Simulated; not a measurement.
The calculation used DFT PBE, scalar-relativistic, plane waves, PAW. All cells share a 420 eV cutoff and Γ-centred k meshes spaced at most about 0.3 Å⁻¹ (about 0.25 or finer for metals, 2π included). Collinear spin in cells that started with moments and kept them past the coarse steps, no spin elsewhere.

All energies are static (0 K, no zero-point motion). All come from trial cells, and lower structures may exist.

Task: These unrelaxed guesses for AlCo are each relaxed within their symmetry. Order them by the energy at which they end, lowest first.
A.

```
Al Co
1.0
     0.00000    2.45096    2.45096
     2.45096    0.00000    2.45096
     2.45096    2.45096    0.00000
Al Co
1 1
Direct
  0.00000 0.00000 0.00000
  0.50000 0.50000 0.50000
```

B.

```
Al Co
1.0
     3.00221    0.00000    0.00000
     0.00000    3.00221    0.00000
     0.00000    0.00000    3.00221
Al Co
1 1
Direct
  0.50000 0.50000 0.50000
  0.00000 0.00000 0.00000
```

C.

```
Al Co
1.0
     3.67513    0.00000    0.00000
    -1.83756    3.18275    0.00000
     0.00000    0.00000    4.34301
Al Co
2 2
Direct
  0.33333 0.66667 0.25000
  0.66667 0.33333 0.75000
  0.00000 0.00000 0.50000
  0.00000 0.00000 0.00000
```

D.

```
Al Co
1.0
     2.70326    0.00000    0.00000
    -1.35163    2.34109    0.00000
     0.00000    0.00000    4.10514
Al Co
1 1
Direct
  0.00000 0.00000 0.50000
  0.66667 0.33333 0.00000
```

Result: B (ends in Pm-3m, caesium chloride type, 0 meV/atom), D (ends in P-6m2, 265 meV/atom), C (ends in P6_3/mmc, nickel arsenide type, 0.57 eV/atom), A (ends in Fm-3m, rock salt type, 0.84 eV/atom).

The magnetic state reached may not be the lowest. Cells relaxed within their symmetry can be saddle points. Some types were kept out of the candidates beforehand, so the set may lack a known form.

Cost: 4 of the runs behind this (PBE cell relaxation; inputs of 2 to 4 atoms) took 49 s to 2.7 min of wall time each, on one thread of Arm Neoverse V2. Launch command: `dft run input.yaml --threads 1 --pin off --max-ram 2560MiB --backend cpu --events-out ev --progress --plain --runs-dir out`. The hosts were shared, so the times are rough. The program was a development build.
